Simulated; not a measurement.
Theory: DFT PBE, scalar-relativistic, plane waves, PAW, and for the lanthanide a 4f-in-core norm-conserving potential. All cells share a 630 eV cutoff and Γ-centred k meshes spaced about 0.3 Å⁻¹ or finer (0.25 for metals, 2π included). No spin polarisation.

These are static total energies at zero pressure.

Two forms of Dy₂H were relaxed alike.

1.

```
CELL_PARAMETERS angstrom
3.61593 0.00000 0.00000
0.00000 3.61593 0.00000
0.00000 0.00000 5.21727
ATOMIC_POSITIONS crystal
Dy 0.00000 0.50000 0.76496
Dy 0.50000 0.00000 0.23504
H 0.00000 0.00000 0.00000
```

2.

```
CELL_PARAMETERS angstrom
3.61681 0.00000 0.00000
-1.80840 3.13225 0.00000
0.00000 0.00000 5.56132
ATOMIC_POSITIONS crystal
Dy 0.33333 0.66667 0.24432
Dy 0.66667 0.33333 0.75568
H 0.00000 0.00000 0.00000
```

Question: Which would you expect to be lower, and how large is the difference?

Answer: Cell 1 is lower, by 30 meV/atom. Cell 1 has space group P-4m2 (No. 115), 22.7 Å³/atom and no gap on its mesh; cell 2 has the anti-cadmium iodide type, space group P-3m1 (No. 164), 21.0 Å³/atom and no gap. Counting H atoms around Dy (those within 1.25 times the shortest such distance or 1.15 times the sum of covalent radii), cell 1 has Dy 2 and cell 2 has Dy 3. The lower one is the more open, so pressure narrows the difference. Both come from trial cells of a structure search.

For metals, differences of a few meV/atom aren't resolved. With hydrogen, zero-point motion can shift such differences by 10 meV/atom or more. With atoms moved at random, cell 1 and cell 2 came back.

The lanthanide is trivalent by construction, without f bands, f moments or other valences.

Wall time of the runs, where recorded: PBE cell relaxation (2 runs, 3 atoms), 1.9 to 2.9 min each on one thread; PBE phonon run, 5.2 min on 3 threads. They ran on Intel Xeon Platinum 8259CL (Skylake/Cascade Lake). Launch command of the longest: `dft run input.yaml --threads 3 --pin off --max-ram 8448MiB --backend cpu --events-out ev --progress --plain --runs-dir out`. Each time covers all that its run computed. The hosts were shared with other jobs. The program was a development build.
